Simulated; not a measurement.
Method: PBE, scalar-relativistic; no spin polarisation; PAW, 420 eV, 8×8×4 k-mesh, Gaussian smearing of 0.05 eV. The datasets are the program's generated set soft_2.

The calculation on LaX, where X is one element, gave:

```yaml
Space_group: P6_3/mmc (No. 194)
Conventional_cell: a = 4.654 Å, b = 4.654 Å, c = 8.158 Å, α = 90.00°, β = 90.00°, γ = 120.00°
Volume: 38.26 Å³/atom
Band_gap: zero (metallic)
Density_of_states_at_the_Fermi_level: about 0.07 states/(eV·atom) (so small a value isn't resolved on this mesh)
Bader_charges: La 1.43; X -1.43 e
f_electrons_orthogonalised_atomic_orbitals: La 0.18
Formation_energy_from_the_elements_0_K_uncorrected: -0.93 eV/atom
Bulk_modulus_Birch–Murnaghan: 44 GPa
Pressure_derivative_B0′: 4.2
```

Sites: La on 2a, X on 2c.

Q: Which element is X?
A. Tl
B. At
C. Bi
D. Pb

A: C. X is Bi, so the compound is LaBi.

This is a trial structure: such lanthanide and actinide compounds mostly take the rock-salt structure.

Scalar-relativistic only: spin–orbit splittings of the heavy atoms' levels are missing.

Wall time of the runs with 4 atoms in the input, where recorded: PBE fixed-volume relaxation (7 runs), 11 to 23 s each; PBE single point, 39 s. They ran on 2 threads of Arm Neoverse V1. The times give a sense of scale, and aren't a controlled comparison. The hosts were shared, and the program was a development build.
